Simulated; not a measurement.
A generator proposed this cell of CaHgF₃.

```
CELL_PARAMETERS angstrom
2.91877 1.68515 4.76632
-2.91877 1.68515 4.76632
0.00000 -3.37030 4.76632
ATOMIC_POSITIONS crystal
Ca 0.75000 0.75000 0.75000
Ca 0.25000 0.25000 0.25000
Hg 0.50000 0.50000 0.50000
Hg 0.00000 0.00000 0.00000
F 0.81475 0.25000 0.68525
F 0.68525 0.81475 0.25000
F 0.25000 0.68525 0.81475
F 0.18525 0.75000 0.31475
F 0.31475 0.18525 0.75000
F 0.75000 0.31475 0.18525
```

These are results of DFT PBE, scalar-relativistic, plane waves, PAW, not measurements. Cutoff 420 eV; k points 4×4×4 on the computed 10-atom cell (Γ-centred); Gaussian smearing, width 0.10 eV; no spin polarisation.

The zero of energy is the elements' standard structures at the same level (F₂ as a molecule); no fitted shifts are applied. The references include crystalline Hg.

Problem. How far from equilibrium is it?

Solution. The pressure is 37.2 GPa (the mean over three directions, positive in compression), the largest force is 1.85 eV/Å, and the energy is −1.47 eV/atom against the elements. The shortest distance is 2.10 Å.

Problem. Is it a good guess?

Solution. A rough one: relaxing gains about 0.91 eV/atom (the start's value is from the coarse mesh, so the gain is rough) in 16 ionic steps and ends at −2.39 eV/atom on the finer mesh. The symmetry stays R-3c (No. 167). The volume per atom grows by 34.6 %, from 14.1 to 18.9 Å³. The shortest distance goes from 2.10 Å (Hg–F) to 2.16 Å (Ca–F). Conventional cell: a = 6.648 Å, c = 14.846 Å. Around Ca lie 3 F at 2.16 Å; Hg has 6 F at 2.56 Å; F has 1 Ca at 2.16 Å and 2 Hg at 2.56 Å.

The last run used a 6×6×6 mesh for its 10-atom cell and Gaussian smearing of 0.10 eV. These runs have no spin–orbit coupling, which can matter for Hg. The relaxation can't lower the symmetry of the start, and the grade says only how near the guess is to its own end. Symmetry constrained the relaxation, so the result can be a saddle point.

Wall time of the runs with 10 atoms in the input, where recorded: PBE single point, 5.8 s; PBE cell relaxation (2 runs), 76 to 83 s each. They ran on one thread of Arm Neoverse V2. Launch command: `dft run input.yaml --threads 1 --pin off --max-ram 2560MiB --backend cpu --events-out ev --progress --plain --runs-dir out`. This isn't a like-for-like benchmark. The hosts were shared with other jobs. The program was a development build.
